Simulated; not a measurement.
## Relaxing TiRu

These are results of an electronic-structure code, DFT PBE, scalar-relativistic, plane waves, PAW, not measurements. Cutoff 420 eV, Γ-centred k mesh, Gaussian smearing, no spin polarisation in the final step.

TiRu was placed on the nickel arsenide structure type (P6_3/mmc, No. 194), with Ti in place of Ni, Ru in place of As, at a guessed volume.

```
CELL_PARAMETERS angstrom
3.55233 0.00000 0.00000
-1.77617 3.07641 0.00000
0.00000 0.00000 5.07476
ATOMIC_POSITIONS crystal
Ti 0.00000 0.00000 0.00000
Ti 0.00000 0.00000 0.50000
Ru 0.33333 0.66667 0.25000
Ru 0.66667 0.33333 0.75000
```

Cell and atoms relax at zero pressure; the relaxation can't lower the symmetry of the start. After a coarse first stage the cell is made exact in the group found at 0.06 Å.

Formation energies are uncorrected and refer to the elements' standard structures at the same level.

**Question.** Describe the relaxed structure.

**Answer.** It keeps P6_3/mmc (No. 194), but not the shape of the type it started on. Conventional cell: a = 2.957 Å, c = 7.996 Å. Ti has 6 Ru at 2.63 Å and 6 Ti at 2.96 Å; around Ru lie 6 Ti at 2.63 Å and 6 Ru at 2.96 Å.

```cif
data_structure
_symmetry_space_group_name_H-M 'P6_3/mmc'
_symmetry_Int_Tables_number 194
_cell_length_a 2.9575
_cell_length_b 2.9575
_cell_length_c 7.9961
_cell_angle_alpha 90.000
_cell_angle_beta 90.000
_cell_angle_gamma 120.000
_cell_volume 60.57
loop_
_atom_site_label
_atom_site_type_symbol
_atom_site_symmetry_multiplicity
_atom_site_Wyckoff_symbol
_atom_site_fract_x
_atom_site_fract_y
_atom_site_fract_z
_atom_site_occupancy
Ti1 Ti 2 a 0.00000 0.00000 0.00000 1
Ru1 Ru 2 c 0.33333 0.66667 0.25000 1
```

**Question.** What are its volume, energy, density and gap?

**Answer.** The volume per atom is 15.14 Å³ and the density is 8.17 g/cm³. The energy over the elements is -0.32 eV/atom and the gap on the 18×18×6 mesh is 0 eV (a metal).

The final run used a 18×18×6 mesh on its 4-atom cell and 0.10 eV smearing. The k mesh leaves about 4 meV/atom of noise in metals. Symmetry constrained the relaxation, so the result can be a saddle point.

Cost: 3 runs of about 2.2 core-minutes in all, on Intel Xeon Platinum 8375C (Ice Lake) (shared hosts).